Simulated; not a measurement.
The calculation used DFT PBE, scalar-relativistic, plane waves, PAW. All cells share a 420 eV cutoff and Γ-centred k meshes spaced at most about 0.3 Å⁻¹ (about 0.25 or finer for metals, 2π included). No spin polarisation.

These are static total energies at zero pressure.

Two relaxed structures of CaGe2N3:

A. Space group C2/m (No. 12), monoclinic, a = 5.968 Å, b = 8.808 Å, c = 3.559 Å, β = 91.5°. Ca is surrounded by 4 N at 2.66 Å and 6 Ge at 3.17–3.23 Å; Ge is surrounded by 2 N at 1.78 Å, 2 N at 2.16 Å, 1 Ge at 2.46 Å and 3 Ca at 3.17–3.23 Å; N on a site of symmetry 2/m has 4 Ge at 2.16 Å; N on a site of symmetry -1 is surrounded by 2 Ge at 1.78 Å and 2 Ca at 2.66 Å.

B. Space group P-3m1 (No. 164), trigonal, a = 3.154 Å, c = 7.975 Å. Ca has 6 N at 2.44 Å, 6 Ca at 3.15 Å and 6 Ge at 3.25 Å; Ge is surrounded by 6 N at 2.11–2.23 Å, 9 Ge at 3.15–3.17 Å and 3 Ca at 3.25 Å; around N on a site of symmetry -3m lie 6 Ge at 2.23 Å; around N on a site of symmetry 3m lie 3 Ge at 2.11 Å and 3 Ca at 2.44 Å.

Question: Which is lower in energy, and by how much?

Answer: B is lower, by 0.30 eV/atom. A has space group C2/m (No. 12), 15.6 Å³/atom and no gap on its mesh; B has space group P-3m1 (No. 164), 11.5 Å³/atom and no gap. Counting N atoms around Ca and Ge (those within 1.25 times the shortest such distance or 1.15 times the sum of covalent radii, 1.27 where that leaves under three; a plus sign parts nearer from farther groups), A has Ca 4, Ge 2+2 and B has Ca 6, Ge 6. A holds Ge–Ge pairs (shortest 2.46 Å); in B the shortest Ge–Ge distance is 3.15 Å. The denser one is the lower, and pressure would at first widen the difference. Both come from invented guesses.

In C2/m, P-3m1 an odd number of electrons in the primitive cell allows no gap without spin; a larger cell or a magnetic state could open one. A magnetic state wasn't ruled out in cells without spin, among them C2/m, P-3m1. Cells relaxed within their symmetry can be saddle points.
